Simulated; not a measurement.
# How settings move the G0W0 gap of CsBr (rocksalt)

CsBr in the rocksalt structure, relaxed with r2SCAN; one-shot G0W0 without spin-orbit coupling. Values at 0 K without nuclear motion; spin polarisation is off, and the phase may be a hypothetical one.

Space group Fm-3m (No. 225). a = 7.314 Å, b = 7.314 Å, c = 7.314 Å, α = 90.00°, β = 90.00°, γ = 90.00°
```csv
atom,site,symmetry,x,y,z
Cs,4a,m-3m,0.0000,0.0000,0.0000
Br,4b,m-3m,0.5000,0.0000,0.0000
```

Gaps are read over the mesh points alone. G0W0 values are finite-basis, finite-mesh values.
```json
{"start": "PBE", "potentials": "PAW", "frequency model": "contour deformation", "mesh": "4×4×4", "empty bands": "367", "screening cutoff (eV)": "140", "Kohn-Sham gap (eV)": "4.35", "G0W0 gap (eV)": "6.73", "rough cost": "3 core-minutes"}
{"start": "PBE", "potentials": "PAW", "frequency model": "contour deformation", "mesh": "4×4×4", "empty bands": "675", "screening cutoff (eV)": "210", "Kohn-Sham gap (eV)": "4.35", "G0W0 gap (eV)": "6.81", "rough cost": "16 core-minutes"}
{"start": "HSE06", "potentials": "PAW", "frequency model": "contour deformation", "mesh": "4×4×4", "empty bands": "367", "screening cutoff (eV)": "140", "Kohn-Sham gap (eV)": "5.47", "G0W0 gap (eV)": "7.25", "rough cost": "8 core-minutes"}
{"start": "LDA", "potentials": "PAW", "frequency model": "contour deformation", "mesh": "4×4×4", "empty bands": "367", "screening cutoff (eV)": "140", "Kohn-Sham gap (eV)": "3.95", "G0W0 gap (eV)": "6.56", "rough cost": "3 core-minutes"}
{"start": "r2SCAN", "potentials": "PAW", "frequency model": "contour deformation", "mesh": "4×4×4", "empty bands": "367", "screening cutoff (eV)": "140", "Kohn-Sham gap (eV)": "4.91", "G0W0 gap (eV)": "7.00", "rough cost": "3 core-minutes"}
{"start": "PBE", "potentials": "PAW", "frequency model": "Godby-Needs pole", "mesh": "4×4×4", "empty bands": "367", "screening cutoff (eV)": "140", "Kohn-Sham gap (eV)": "4.35", "G0W0 gap (eV)": "6.72", "rough cost": "4 core-minutes"}
{"start": "PBE", "potentials": "PAW", "frequency model": "contour deformation", "mesh": "4×4×4", "empty bands": "158", "screening cutoff (eV)": "80", "Kohn-Sham gap (eV)": "4.35", "G0W0 gap (eV)": "6.54", "rough cost": "30 core-seconds"}
{"start": "PBE", "potentials": "norm-conserving", "frequency model": "contour deformation", "mesh": "4×4×4", "empty bands": "367", "screening cutoff (eV)": "140", "Kohn-Sham gap (eV)": "4.35", "G0W0 gap (eV)": "6.68", "rough cost": "4 core-minutes"}
```

Over the mesh points the PBE gap of 4.35 eV becomes a quasiparticle gap of 6.81 eV (direct at Γ), a change of +2.46 eV. Renormalisation factors Z lie between 0.79 and 0.86.

Raising bands and cutoff together moves the gap by +0.19 eV (80 to 140 eV), then +0.08 eV (140 to 210 eV); the last step is still large, so the basis limit isn't reached. Starting from HSE06 (5.47 eV against PBE's 4.35 eV) gives 7.25 eV, +0.52 eV from G0W0@PBE at the same screening cutoff. Starting from LDA (3.95 eV against PBE's 4.35 eV) gives 6.56 eV, -0.17 eV from G0W0@PBE at the same screening cutoff. Starting from r2SCAN (4.91 eV against PBE's 4.35 eV) gives 7.00 eV, +0.27 eV from G0W0@PBE at the same screening cutoff. The Godby-Needs plasmon pole differs from contour deformation by -0.01 eV. Norm-conserving potentials (wave cutoff 680 eV against 420 eV) shift the quasiparticle gap by -0.05 eV and the PBE gap by 0.00 eV. r2SCAN runs take a wave cutoff of 500 eV.

Hardware for the timed runs behind this: 2 threads of Arm Neoverse V2. The hosts were shared, and the program was a development build.
